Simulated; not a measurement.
What a trial cell of Ca₂Br relaxes into

All numbers below come from an electronic-structure code, DFT PBE, scalar-relativistic, plane waves, PAW.

Ca₂Br was placed on the sites of a reported CuCl2 cell (C2/m, No. 12), with Br in place of Cu, Ca in place of Cl, at a guessed volume.

Input of the last, converged step (default PAW datasets):

```yaml
crystal:
  lattice:
    - [1.9738506497, 1.1396032039, 7.5716625039]
    - [-1.9738506497, 1.1396032039, 7.5716625039]
    - [0.0, -2.2792064079, 7.5716625039]
  atoms:
    - { symbol: Ca, position: [0.7669086895, 0.7669086895, 0.7669086895] }
    - { symbol: Ca, position: [0.2330913105, 0.2330913105, 0.2330913105] }
    - { symbol: Br, position: [0.0, 0.0, 0.0] }
basis:
  ecutwfc: 420
kpoints:
  mp_grid: { grid: [12, 12, 12] }
hamiltonian:
  xc: pbe
scf:
  occupations: { method: gaussian, width: 0.1 }
output:
  forces: true
  stress: true
  eigenvalues: true
relax:
  adjacent_minimum: "off"
  f_tol: 0.01
  max_steps: 80
  cell: { stress_tol: 0.05 }
```

Launched as:

```bash
dft run input.yaml --threads 1 --pin off --max-ram 2560MiB --backend cpu --events-out ev --progress --plain --runs-dir out
```

Time: 49 s on 1 thread of Arm Neoverse V2, with other jobs on the host, peak memory 0.55 GiB.

The program printed at the end:

```
SCF converged after 5 iterations
Free energy (F): -6419.588016 eV
Harris-Foulkes:  -6419.588016 eV  (|F-HF|=1.00e-11)
Internal energy: -6419.573238 eV  (E = F + TS)
E sigma→0 (E₀):  -6419.580627 eV
Entropy (-TS):   -0.014778 eV (-4.926 meV/atom)
Fermi energy:    6.540540 eV
--- Per-component energies (eV) ---
  E_band       = -344.329466
  E_kinetic    = 686.374173
  E_local      = -1825.800258  (includes V_loc(G=0)·N_el)
  E_nonlocal   = 197.737995
  E_hartree    = 591.047928
  E_xc         = -537.614216
  E_vxc        = -444.129515  (∫ρ·V_xc dr)
  E_paw        = -3963.224393  (= ΣΔE_a)
  E_vpaw       = -140.607682  (= ΣTr[D̂ρ^β])
  E_aug_tail   = -0.000013  (compensation charges beyond the density's cutoff)
  E_ewald      = -1568.094455
  E_smearing   = -0.014778  (= −TS)
  E_closure    =  0.000000  (closes the sum)
  Σ components = -6419.588016   (vs F -6419.588016, Δ=0.00e0)
--- Forces (eV/Å), atoms counted from 1 ---
  atom   1  Ca     0.00000000     0.00000000    -0.00150189
  atom   2  Ca     0.00000000     0.00000000     0.00150189
  atom   3  Br     0.00000000     0.00000000     0.00000000
  max |Σ_I F_I| component: 4.63e-18 eV/Å
--- Stress (GPa, compression-positive) ---
        0.028857       0.000000       0.000000
        0.000000       0.028857       0.000000
        0.000000       0.000000      -0.035214
  P = ⅓ Tr σ = 0.0075 GPa (0.075 kbar)
--- Relaxed structure (2 steps of the walk, 2 accepted, 1 SCFs on fresh bases) ---
  F+E_penalty+E_count = -6419.58801615 eV   max|allowed force component| = 1.502e-3 eV/Å   (the final SCF, on the basis selected at the relaxed cell)
  cell:  # Å, volume = 102.1227 Å³
    - [1.974907, 1.140213, 7.558548]
    - [-1.974907, 1.140213, 7.558548]
    - [0.000000, -2.280427, 7.558548]
  atoms:
    - { symbol: Ca, position: [0.767130, 0.767130, 0.767130] }
    - { symbol: Ca, position: [0.232870, 0.232870, 0.232870] }
    - { symbol: Br, position: [0.000000, 0.000000, 0.000000] }
```

Total energies depend on the potentials used, so only differences within one code and one set of settings carry meaning.

The result has space group R-3m (No. 166). Ca has 3 Br at 3.22 Å and 9 Ca at 3.77–3.95 Å; Br has 6 Ca at 3.22 Å and 6 Br at 3.95 Å.

Against the elements it lies at -0.89 eV/atom. The zero of energy is the elements' standard structures at the same level; no fitted shifts are applied.

The k mesh leaves about 4 meV/atom of noise in metals.

Symmetry constrained the relaxation, so the result can be a saddle point.